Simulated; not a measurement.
Theory: DFT PBE, scalar-relativistic, plane waves, PAW, and for the lanthanide a 4f-in-core norm-conserving potential. Settings: cutoff 690 eV, Γ-centred meshes spaced at most about 0.3 Å⁻¹, and about 0.25 Å⁻¹ or finer for metals (2π included), Gaussian smearing. No spin polarisation.

Each guess is relaxed in cell and atoms at zero pressure, on a coarse mesh first where it starts far from rest and then on a converged one. The steps can't lower the symmetry of the start, but it can rise. Energies are static (0 K, no zero-point motion).

Two unrelaxed guesses for SmF:

Guess 1.

```yaml
crystal:
  lattice:
    - [3.09003, 0.00000, 0.00000]
    - [0.00000, 3.09003, 0.00000]
    - [0.00000, 0.00000, 3.78773]
  atoms:
    - { symbol: Sm, position: [0.50000, 0.50000, 0.50000] }
    - { symbol: F, position: [0.00000, 0.00000, 0.00000] }
```

Guess 2.

```yaml
crystal:
  lattice:
    - [4.11891, 0.00000, 0.00000]
    - [-2.05945, 3.56708, 0.00000]
    - [0.00000, 0.00000, 2.96726]
  atoms:
    - { symbol: Sm, position: [0.66667, 0.33333, 0.50000] }
    - { symbol: F, position: [0.00000, 0.00000, 0.00000] }
```

Question: Do they relax into the same structure? If not, which is lower?

Answer: No. Guess 2 ends lower, by 0.42 eV/atom. Guess 1: P4/mmm at 18.1 Å³/atom → Pm-3m (caesium chloride type) at 18.0 Å³/atom; Guess 2: P-6m2 at 21.8 Å³/atom → P-6m2 (tungsten carbide type) at 19.0 Å³/atom. Counting F atoms around Sm (those within 1.25 times the shortest such distance or 1.15 times the sum of covalent radii, 1.27 where that leaves under three), the end of guess 1 has Sm 8 and the end of guess 2 has Sm 6. End of guess 1. Conventional cell: a = 3.304 Å. Sm is surrounded by 8 F at 2.86 Å and 6 Sm at 3.30 Å; F has 8 Sm at 2.86 Å and 6 F at 3.30 Å. End of guess 2. Conventional cell: a = 3.373 Å, c = 3.854 Å. Sm is surrounded by 6 F at 2.74 Å; F is surrounded by 6 Sm at 2.74 Å.

Cells without such a test can be saddle points. Shaken at random and relaxed again, the end of guess 2 falls into a cell with space group Cmmm (No. 65), 196 meV/atom lower, so it is a saddle point or a shallow minimum. Neither end is the lowest form computed: that has space group P6/mmm (No. 191) and lies 0.31 eV/atom below the better end. Some candidate types were left out of the draw beforehand, so a known form may be missing.

The lanthanide is trivalent by construction, without f bands, f moments or other valences.
